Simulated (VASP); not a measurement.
# Sn (Im-3m) in VASP: electric field gradients with LDA

Aim: the electric field gradients of Sn with LDA.

Program: VASP 6.6.1. These are calculated values, not measurements. Logs are shortened: lines on timing, memory, paths and dates and some standing lists are left out, and cuts for length are marked.

## (1) The structure

The structure is cubic, space group Im-3m (No. 229). The conventional cell has a = 3.806 Å, b = 3.806 Å, c = 3.806 Å, α = 90.00°, β = 90.00°, γ = 90.00°. Sn (site symmetry m-3m) has 8 Sn at 3.30 Å as nearest neighbours.

This isn't the form of Sn at room conditions, which is tetragonal (white tin).

## (2) Electric field gradients, LDA

Input file INCAR:

```
PREC = Accurate
ENCUT = 520
EDIFF = 1E-8
ISMEAR = -1
SIGMA = 0.03
LREAL = False
LASPH = True
NELM = 100
ALGO = Normal
ISIF = 2
LWAVE = False
LCHARG = False
GGA = CA
LEFG = True
NBANDS = 13
```

Input file KPOINTS:

```
Automatic mesh
0
Gamma
  15 15 15
```

Input file POSCAR:

```
Sn
1.0
   -1.9031242745      1.9031242745      1.9031242745
    1.9031242745     -1.9031242745      1.9031242745
    1.9031242745      1.9031242745     -1.9031242745
Sn
1
Direct
    0.0000000000      0.0000000000      0.0000000000
```

Potentials or basis: VASP PAW LDA potentials, release 64 (Sn_d).

Run with:

```sh
$ cat potpaw_LDA.64/Sn_d/POTCAR > POTCAR
$ mpirun -np 1 vasp_std > vasp.out
```

OUTCAR:

```text
PREC = Accurate
   ENCUT = 520
   EDIFF = 1E-8
   ISMEAR = -1
   LREAL = False
   LASPH = True
   NELM = 100
   ISIF = 2
   GGA = CA

 ion  position               nearest neighbor table
   1  0.000  0.000  0.000-

  LATTYP: Found a body centered cubic cell.
 ALAT       =     3.8062485490

  Lattice vectors:

 A1 = (  -1.9031242745,   1.9031242745,   1.9031242745)
 A2 = (   1.9031242745,  -1.9031242745,   1.9031242745)
 A3 = (   1.9031242745,   1.9031242745,  -1.9031242745)

Analysis of symmetry for initial positions (statically):
=====================================================================
 Subroutine PRICEL returns:
 Original cell was already a primitive cell.

 Routine SETGRP: Setting up the symmetry group for a
 body centered cubic supercell.

 Subroutine GETGRP returns: Found 48 space group operations
 (whereof 48 operations were pure point group operations)
 out of a pool of 48 trial point group operations.

The static configuration has the point symmetry O_h .

Analysis of symmetry for dynamics (positions and initial velocities):
=====================================================================
 Subroutine PRICEL returns:
 Original cell was already a primitive cell.

 Routine SETGRP: Setting up the symmetry group for a
 body centered cubic supercell.

 Subroutine GETGRP returns: Found 48 space group operations
 (whereof 48 operations were pure point group operations)
 out of a pool of 48 trial point group operations.

The dynamic configuration has the point symmetry O_h .

 Subroutine INISYM returns: Found 48 space group operations
 (whereof 48 operations are pure point group operations),
 and found     1 'primitive' translations

----------------------------------------------------------------------------------------

                                     Primitive cell

  volume of cell :      27.5716

  direct lattice vectors                    reciprocal lattice vectors
    -1.903124275  1.903124275  1.903124275     0.000000000  0.262725880  0.262725880
     1.903124275 -1.903124275  1.903124275     0.262725880  0.000000000  0.262725880
     1.903124275  1.903124275 -1.903124275     0.262725880  0.262725880  0.000000000
[... 127 lines left out ...]
  free energy    TOTEN  =        -4.41163747 eV

  energy without entropy =       -4.40917070  energy(sigma->0) =       -4.41040408

 E-fermi :   7.6432     XC(G=0): -10.5379

 val. band max:        7.6353813250   @ k =   0.2000   0.1333   0.0667
 cond. band min:       7.6488993456   @ k =  -0.4000   0.4000   0.4000
 fundamental gap:      0.0135180205
 Fermi energy:         7.6432459341

 k-point     1 :       0.0000    0.0000    0.0000
  band No.  band energies     occupation
      1     -13.8045      2.00000
      2     -13.8045      2.00000
      3     -13.8045      2.00000
      4     -13.6693      2.00000
      5     -13.6693      2.00000
      6      -3.3568      2.00000
      7      15.3419      0.00000
      8      15.3419      0.00000
      9      15.3419      0.00000
     10      19.8248      0.00000
     11      19.8248      0.00000
     12      19.8248      0.00000
     13      20.3367      0.00000
[... 354 lines left out ...]
  band No.  band energies     occupation
      1     -13.8232      2.00000
      2     -13.7555      2.00000
      3     -13.6900      2.00000
      4     -13.6765      2.00000
      5     -13.6196      2.00000
      6       1.6653      2.00000
      7       4.0306      2.00000
      8       7.7449      0.06531
      9      11.8414      0.00000
     10      17.2218      0.00000
     11      20.2230      0.00000
     12      21.3727      0.00000
     13      21.5057      0.00000

 [... further k-points ...]

------------------------ aborting loop because EDIFF is reached ----------------------------------------

  FORCE on cell =-STRESS in cart. coord.  units (eV):
  Direction    XX          YY          ZZ          XY          YZ          ZX
  --------------------------------------------------------------------------------------
  -------------------------------------------------------------------------------------
  Total       -0.6793426     -0.6793426     -0.6793426     -0.0000000     -0.0000000     -0.0000000
  in kB      -39.4764399    -39.4764399    -39.4764399     -0.0000000     -0.0000000     -0.0000000
  external PRESSURE =     -39.4764399 kB  Pullay stress =       0.0000000 kB

 VOLUME and BASIS-vectors are now :
 -----------------------------------------------------------------------------
  energy-cutoff  :      520.00
  volume of cell :       27.57
      direct lattice vectors                 reciprocal lattice vectors
    -1.903124275  1.903124275  1.903124275     0.000000000  0.262725880  0.262725880
     1.903124275 -1.903124275  1.903124275     0.262725880  0.000000000  0.262725880
     1.903124275  1.903124275 -1.903124275     0.262725880  0.262725880  0.000000000

 POSITION                                       TOTAL-FORCE (eV/Angst)
 -----------------------------------------------------------------------------------
      0.00000      0.00000      0.00000         0.000000     -0.000000      0.000000
 -----------------------------------------------------------------------------------
    total drift:                               -0.000000     -0.000000     -0.000000

  FREE ENERGIE OF THE ION-ELECTRON SYSTEM (eV)
  ---------------------------------------------------
  free  energy   TOTEN  =        -4.4116374712 eV

  energy  without entropy=       -4.4091706984  energy(sigma->0) =       -4.41040408

 Electric field gradients (V/A^2)
---------------------------------------------------------------------
 ion       V_xx      V_yy      V_zz      V_xy      V_xz      V_yz
---------------------------------------------------------------------
   1      -0.000     0.000     0.000    -0.001    -0.001    -0.001
---------------------------------------------------------------------

 Electric field gradients after diagonalization (V/A^2)
 (convention: |V_zz| > |V_xx| > |V_yy|)
----------------------------------------------------------------------
 ion       V_xx      V_yy      V_zz     asymmetry (V_yy - V_xx)/ V_zz
----------------------------------------------------------------------
   1       0.001     0.001    -0.002       0.000
----------------------------------------------------------------------

           NMR quadrupolar parameters

 Cq : quadrupolar parameter    Cq=e*Q*V_zz/h
 eta: asymmetry parameters     (V_yy - V_xx)/ V_zz
 Q  : nuclear electric quadrupole moment in mb (millibarn)
----------------------------------------------------------------------
 ion       Cq(MHz)       eta       Q (mb)
----------------------------------------------------------------------
   1      -0.000       0.000       1.000
----------------------------------------------------------------------
```

OSZICAR:

```text
N       E                     dE             d eps       ncg     rms          rms(c)
DAV:   1     0.812351120428E+02    0.81235E+02   -0.72251E+03  3199   0.157E+03
DAV:   2     0.141521079459E+01   -0.79820E+02   -0.77299E+02  3330   0.339E+02
DAV:   3    -0.430442902521E+01   -0.57196E+01   -0.56982E+01  3741   0.740E+01
DAV:   4    -0.442407430963E+01   -0.11965E+00   -0.11961E+00  3706   0.114E+01
DAV:   5    -0.442815247541E+01   -0.40782E-02   -0.40781E-02  4085   0.208E+00    0.132E+00
DAV:   6    -0.441604879650E+01    0.12104E-01   -0.11729E-02  3921   0.179E+00    0.719E-01
DAV:   7    -0.441187685599E+01    0.41719E-02   -0.67727E-03  3900   0.127E+00    0.980E-02
DAV:   8    -0.441163658870E+01    0.24027E-03   -0.59979E-04  3825   0.424E-01    0.200E-02
DAV:   9    -0.441163743570E+01   -0.84701E-06   -0.10630E-05  4093   0.367E-02    0.137E-02
DAV:  10    -0.441163747721E+01   -0.41504E-07   -0.98366E-07  4465   0.836E-03    0.200E-03
DAV:  11    -0.441163747118E+01    0.60318E-08   -0.13199E-08  3134   0.109E-03
   1 F= -.44116375E+01 E0= -.44104041E+01  d E =-.246677E-02
```

Run time: 15 s. Hardware: 1 thread of Intel Xeon 6975P-C (Granite Rapids), shared host; peak memory 0.16 GiB.

Results:

```
Free energy            : -4.4116 eV
Pressure               : -3.9 GPa
Band gap on the k mesh : none (metal or under the smearing width)
```

Electric field gradients, principal values (V/Å²):
```
atom    Vxx    Vyy     Vzz
1 Sn  0.001  0.001  -0.002
```
